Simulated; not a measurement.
The elements of this relaxed trial crystal are hidden behind letters.

```
lattice vectors (Å)
   1.6913   -2.2825    0.0000
   1.6913    2.2825    0.0000
   0.0000    0.0000   27.0023
fractional positions
X 0.2500 0.7500 0.1947
X 0.7500 0.2500 0.1094
X 0.7500 0.2500 0.4563
X 0.2500 0.7500 0.3692
X 0.7500 0.2500 0.2820
X 0.7500 0.2500 0.8053
X 0.2500 0.7500 0.8906
X 0.2500 0.7500 0.5437
X 0.2500 0.7500 0.7180
X 0.7500 0.2500 0.6308
Z 0.2500 0.7500 0.0332
Z 0.7500 0.2500 0.9668
```

These are results of DFT PBE, scalar-relativistic, plane waves, PAW, not measurements. Plane waves to 420 eV, a 12×12×2 mesh through Γ for the 12-atom cell and 0.10 eV Gaussian smearing; no spin polarisation.

```
Space group                                 : Cmme (No. 67)
Conventional cell                           : a = 3.383 Å, b = 4.565 Å, c = 27.002 Å
Volume per atom                             : 17.37 Å³
Density                                     : 15.43 g/cm³
Formation energy                            : +0.05 eV/atom
Gap on the 12×12×2 mesh of the 12-atom cell : 0 eV (a metal)
```

Energies are uncorrected and count from the elements' standard states at the same level.

**Question.** X is a d-block element of period 6 and Z is a d-block element of period 4. Which elements are they?

**Answer.** X = Ta, Z = Cu, so the formula is Ta5Cu. Density times volume gives a mean mass of 15.43 × 17.37/1.6605 = 161.4 u per atom, and this set has 161.4 u. Around Ta on its first site lie 8 Ta at 2.84–2.90 Å and 6 Ta at 3.24–3.38 Å; Ta on its second site has 2 Cu at 2.66 Å, 6 Ta at 2.84–2.86 Å, 2 Cu at 3.07 Å and 4 Ta at 3.24–3.38 Å; Cu has 2 Cu at 2.46 Å, 2 Ta at 2.66 Å, 6 Cu at 2.84–2.90 Å and 2 Ta at 3.07 Å; 3 more sites not described. Other sets within the hints have nearly the same mass, so mass alone doesn't settle it; this one was computed.

These runs have no spin–orbit coupling, which can matter for Ta. Symmetry constrained the relaxation, so the result can be a saddle point. Another cell of the same search, in P4/nmm, lies 33 meV/atom lower, so this cell isn't the stable form at this level.

Run times: 3 of the runs behind this (PBE cell relaxation; inputs of 12 atoms) took 5.2 to 22 min of wall time each, on one thread of Intel Xeon at 2.5 GHz (Skylake/Cascade Lake). Launch command: `dft run input.yaml --threads 1 --pin off --max-ram 2560MiB --backend cpu --events-out ev --progress --plain --runs-dir out`. The hosts were shared with other jobs. The program was a development build.
